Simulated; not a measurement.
## Pressure against volume in Y₃F₂

It was reached by relaxing an invented guess, and it needn't be the stable form of this composition.

Computed with an electronic-structure code, DFT PBE, scalar-relativistic, plane waves, PAW. Cutoff 420 eV, Γ-centred 12×12×12 mesh (5-atom cell), Gaussian smearing of 0.10 eV, no spin polarisation.

Space group I4/mmm (No. 139). a = 3.665 Å, b = 3.665 Å, c = 16.877 Å, α = 90.00°, β = 90.00°, γ = 90.00°
```
atom  site  symmetry       x       y       z
   Y    4e       4mm  0.0000  0.0000  0.3430
   Y    2a     4/mmm  0.0000  0.0000  0.0000
   F    4d      -4m2  0.5000  0.0000  0.2500
```

The cell was set to several volumes, with shape and atoms relaxed at each where symmetry leaves them free. Pressure is positive in compression, and energies count from the lowest row. No row has a gap on its mesh.

| row | V (Å³/atom) | P (GPa) | ΔE (meV/atom) |
| --- | --- | --- | --- |
| 1 | 19.953 | 8.95 | 68.9 |
| 2 | 20.633 | 6.24 | 36.8 |
| 3 | 21.313 | ? | ? |
| 4 | 21.993 | 1.80 | 3.6 |
| 5 | 22.673 | 0.00 | 0.0 |
| 6 | 23.354 | -1.57 | 3.5 |
| 7 | 24.034 | -2.94 | 13.1 |
| 8 | 24.941 | -4.50 | 34.2 |

Task: Find B = −V·ΔP/ΔV from rows 4 and 6 and from rows 1 and 2, and from the two its slope B′ and its value B0 at zero pressure.

Result: Rows 4 and 6 give −(21.993 + 23.354)/2 × (-1.57 − (1.80))/(23.354 − 21.993) = 56.1 GPa at a mean pressure of 0.11 GPa. Rows 1 and 2 give −(19.953 + 20.633)/2 × (6.24 − (8.95))/(20.633 − 19.953) = 80.9 GPa at a mean pressure of 7.59 GPa. So B′ = (80.9 − 56.1)/(7.59 − (0.11)) = 3.32 and B0 = 56.1 − 3.32 × (0.11) = 55.7 GPa. A third-order Birch–Murnaghan fit to all the energies gives B0 = 55.8 GPa and B′ = 3.6.

Task: Estimate the pressure and energy of row 3.

Result: From row 5, V0 = 22.673 × (1 + (0.00)/55.7) = 22.673 Å³/atom. Murnaghan's form P = (B0/B′)·[(V0/V)^B′ − 1] gives (55.7/3.32) × [(22.673/21.313)^3.32 − 1] = 3.82 GPa; the computed pressure is 3.87 GPa, so the estimate is off by -0.05 GPa. The work of compression from row 4, with the mean of the two pressures, gives ΔE = 3.6 + (3.82 + 1.80)/2 × (21.993 − 21.313)/160.2 × 1000 = 15.5 meV/atom (1 eV/Å³ = 160.2 GPa); the computed value is 15.5 meV/atom.

An odd number of electrons in the primitive cell allows no gap without spin; a larger cell or a magnetic state could open one. All volumes keep the k mesh of the relaxed cell. A later test with randomly moved atoms came back to the same energy, though modes that don't fit the test's cell weren't probed.

Wall times with 5 atoms in the input, where recorded: PBE cell relaxation (2 runs), 62 s to 2.4 min each; PBE fixed-volume relaxation (7 runs), 1.9 to 2.5 min each. They ran on one thread of Intel Xeon Platinum 8259CL (Skylake/Cascade Lake). Launch command: `dft run input.yaml --threads 1 --pin off --max-ram 2560MiB --backend cpu --events-out ev --progress --plain --runs-dir out`. This isn't a like-for-like benchmark. The hosts were shared, so the times are rough. The program was a development build.
